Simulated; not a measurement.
These are results of DFT PBE, scalar-relativistic, plane waves, PAW, not measurements. Settings: cutoff 420 eV, Γ-centred meshes spaced at most about 0.3 Å⁻¹, and about 0.25 Å⁻¹ or finer for metals (2π included), Gaussian smearing. Spin is collinear in cells that carry moments; the others ran without spin or lost their moments.

These are static total energies at zero pressure.

Problem. Order these relaxed structures of Zn₂NiO₄ by energy, lowest first, with the energy over the lowest of them.
A.
(no moments)
```xyz
14
Lattice="-2.9134 2.9424 4.3042 2.9134 -2.9424 4.3042 2.9134 2.9424 -4.3042" Properties=species:S:1:pos:R:3 pbc="T T T"
Zn    0.0000    1.4712    1.2515
Zn    2.9134    1.4712    3.0527
Zn    1.4567    1.4712   -2.1521
Zn    1.4567   -1.4712    2.1521
Ni    2.9134    0.0000    0.0000
Ni    0.0000    0.0000    4.3042
O     1.6399    1.4712    0.0162
O     0.0000    3.0287    2.4145
O     4.1868    1.4712    0.0162
O     2.9134    2.8561   -1.8898
O     0.0000    0.0863    6.1940
O     2.9134   -0.0863    1.8898
O     1.2735    1.4712    4.2881
O    -1.2735    1.4712    4.2881
```

B.
(parallel moments up to 1.8 μB)
```xyz
14
Lattice="0.0000 4.2226 4.2226 4.2226 0.0000 4.2226 4.2226 4.2226 0.0000" Properties=species:S:1:pos:R:3 pbc="T T T"
Zn    1.0557    3.1670    3.1670
Zn    3.1670    1.0557    3.1670
Zn    1.0557    1.0557    1.0557
Zn    3.1670    3.1670    1.0557
Ni    4.2226    4.2226    4.2226
Ni    6.3339    6.3339    6.3339
O     5.2988    3.1465    5.2988
O     5.2988    5.2988    3.1465
O     3.1465    5.2988    5.2988
O     3.1465    3.1465    3.1465
O     5.2578    7.4101    5.2578
O     7.4101    5.2578    5.2578
O     7.4101    7.4101    7.4101
O     5.2578    5.2578    7.4101
```

C.
(no moments)
```xyz
14
Lattice="5.0391 0.0000 0.0000 0.0000 9.3347 0.0000 0.0000 0.0000 2.8923" Properties=species:S:1:pos:R:3 pbc="T T T"
Zn    2.2368    7.6751    1.4462
Zn    2.8024    1.6596    1.4462
Zn    0.2828    3.0077    1.4462
Zn    4.7563    6.3269    1.4462
Ni    0.0000    0.0000    0.0000
Ni    2.5196    4.6673    0.0000
O     0.7039    7.5734    0.0000
O     4.3352    1.7612    0.0000
O     1.1879    0.3594    1.4462
O     3.8512    8.9753    1.4462
O     3.2235    6.4286    0.0000
O     1.8157    2.9061    0.0000
O     3.7075    4.3079    1.4462
O     1.3316    5.0267    1.4462
```

Solution. A (0 meV/atom), C (37 meV/atom), B (195 meV/atom). Forms: A Imma; C Pbam; B spinel type, Fd-3m. Counting O atoms around Ni and Zn (those within 1.25 times the shortest such distance or 1.15 times the sum of covalent radii; a slash parts the counts of unlike sites): A has Zn 4/6, Ni 6; C has Zn 6, Ni 6; B has Zn 6, Ni 4. All come from invented guesses.

In such compounds of Ni a zero gap at this level may well be an artefact, since no Hubbard U is applied. A magnetic state wasn't ruled out in cells without spin, among them Imma. Another magnetic order may lie lower. Cells relaxed within their symmetry can be saddle points. Some candidate types were left out of the draw beforehand, so a known form may be missing.
